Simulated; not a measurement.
The calculation used DFT PBE, scalar-relativistic, plane waves, PAW. The final run on the 6-atom cell used 420 eV, a Γ-centred 14×14×14 mesh, 0.02 eV smearing and no spin polarisation.

The zero of energy is the elements' standard structures at the same level (N₂ as a molecule); no fitted shifts are applied.

**Question.** Propose a candidate for a tetragonal semiconductor with formula Y2AlN3, with a gap near 0.5 eV, a formation energy near −1.25 eV/atom and about 13 Å³ per atom, in a cell of 6 atoms.

**Answer.** Y2AlN3, space group I4/mmm (No. 139). Y is surrounded by 1 N at 2.18 Å, 4 N at 2.40 Å, 1 N at 2.63 Å and 4 Al at 3.24 Å; around Al lie 2 N at 2.08 Å, 4 N at 2.40 Å and 8 Y at 3.24 Å; around N on a site of symmetry 4/mmm lie 2 Y at 2.18 Å and 4 Al at 2.40 Å; N on a site of symmetry 4mm is surrounded by 1 Al at 2.08 Å, 4 Y at 2.40 Å and 1 Y at 2.63 Å.

```xyz
6
Lattice="-1.6947 1.6947 6.8831 1.6947 -1.6947 6.8831 1.6947 1.6947 -6.8831" Properties=species:S:1:pos:R:3 pbc="T T T"
Y     0.0000    0.0000   11.5881
Y     0.0000    0.0000    2.1781
Al    0.0000    0.0000    6.8831
N     0.0000    0.0000    0.0000
N     0.0000    0.0000    8.9620
N     0.0000    0.0000    4.8042
```

* Volume per atom: 13.18 Å³
* Density: 5.18 g/cm³
* Formation energy: −1.254 eV/atom
* Gap on the 14×14×14 mesh of the 6-atom cell: 0.54 eV

It was reached by relaxing an invented guess, and it needn't be the stable form of this composition. Other answers may fit too; this one was computed.

Kohn–Sham gaps at this level usually fall short of measured ones. A structure relaxed within its symmetry needn't be a true minimum. Another cell of Y2AlN3 relaxed alike, in P-3m1, lies 79 meV/atom lower, so this cell isn't the stable form at this level.

Wall time of the runs with 6 atoms in the input, where recorded: PBE single point, 1.8 s; PBE cell relaxation (3 runs), 15 s to 1.7 min each. They ran on one thread of Intel Xeon 6975P-C (Granite Rapids). Launch command: `dft run input.yaml --threads 1 --pin off --max-ram 2560MiB --backend cpu --events-out ev --progress --plain --runs-dir out`. This isn't a like-for-like benchmark. The hosts were shared, and the program was a development build.
